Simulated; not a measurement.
# Two states of ReSe₂

```
Se Re
1.0
     0.00000    6.33331    0.00000
    -1.82827    3.16665    5.01652
     1.82827    3.16665    5.01652
Se Re
4 2
Cartesian
  -0.0002 2.1112 1.2541
  -0.0002 8.4445 6.2707
  0.0002 4.2221 3.7624
  0.0002 10.5554 8.7789
  0.0000 0.0000 0.0000
  0.0000 6.3333 5.0165
```

Method: r2SCAN; PAW, plane waves to 500 eV, 4×5×5 Γ-centred mesh, fermi-dirac occupations (width 0.1 eV), atoms fixed.

State A: Re5 up, Re6 up (collinear spin). State B: Re6 up (collinear spin).

Problem. Which state is lower, and how do they differ?

Solution. State A is lower by 1.4 meV an atom at zero smearing; in free energy at this smearing B lies +4.7 meV an atom from A. So small a gap isn't resolved on this mesh where a state is a metal.

```tsv
state	free energy (meV/atom)	largest moment in a small sphere (μB)	net moment (μB/cell)	gap on mesh (eV)	pressure (GPa)	largest force (eV/Å)
A	0.0	1.27	3.65	metal	15.4	2.09
B	4.7	1.35	1.65	metal	13.9	2.09
```

Origin: a known structure type with other elements, at an estimated volume, so it need not be a known compound. Caveats: the k mesh is coarse if the cell is a metal; atoms or cell far from equilibrium; the state breaks the symmetry of the cell.

Of two timed runs behind this (inputs of 6 atoms), the shorter needed 3.8 min of wall time and the longer 7 min, on one thread (processor not recorded). The program was a development build.
